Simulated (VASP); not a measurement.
Input of a VASP 6.6.1 run:

The input INCAR:

```
SYSTEM = H5C5N
ALGO = Normal
EDIFF = 1E-6
ENCUT = 400
GGA = PE
ISIF = 2
ISMEAR = 0
ISYM = 0
LASPH = .True.
LCHARG = .False.
LREAL = .False.
LWAVE = .False.
NBANDS = 26
NELM = 80
PREC = Accurate
SIGMA = 0.01
```

Contents of KPOINTS:

```
k-points
0
Gamma
  1 1 1
  0 0 0
```

Contents of POSCAR:

```
H5C5N                                   
1.0
   14.8295939816      0.0000000000      0.0000000000
    0.0000000000     15.3295939816      0.0000000000
    0.0000000000      0.0000000000     15.8295939816
  N               C               H             
     1     5     5
Selective dynamics
Direct
     0.5211232515000006    0.5059623166999998    0.5981024820000016   F   F   F
     0.5826762672863038    0.5305354127406877    0.5406259195434798   T   T   T
     0.5674178962465415    0.5293665075471968    0.4535790662562559   T   T   T
     0.4836830619776660    0.5011649375153000    0.4241796611872329   T   T   T
     0.4189446446393069    0.4754081644838401    0.4830261582986539   T   T   T
     0.4408744422640657    0.4790021356741958    0.5687496395825312   T   T   T
     0.6476666790734108    0.5523322264731469    0.5656941968893684   T   T   T
     0.6202030939793790    0.5501855691805279    0.4099887428955323   T   T   T
     0.4691468221180651    0.4993003279541270    0.3566124593466721   T   T   T
     0.3524769536863286    0.4528457946014315    0.4630958038094391   T   T   T
     0.3915550212235536    0.4592168975484765    0.6164889781319320   T   T   T
```

Potentials or basis: VASP PAW PBE potentials, release 64 (N, C, H).

Launch:

```sh
$ cat potpaw_PBE.64/N/POTCAR potpaw_PBE.64/C/POTCAR potpaw_PBE.64/H/POTCAR > POTCAR
$ mpirun -np 4 vasp_gam > vasp.out
```

(1) What does it give for the gap between the frontier levels?

(2) Predict the largest force.

## Answers

(1) 4.03 eV.

(2) 0.020 eV/Å.

The PBE single point behind this (11 atoms in its input) took 50 s of wall time on 4 MPI ranks of Intel Xeon Platinum 8488C (Sapphire Rapids). The host was shared with other jobs.
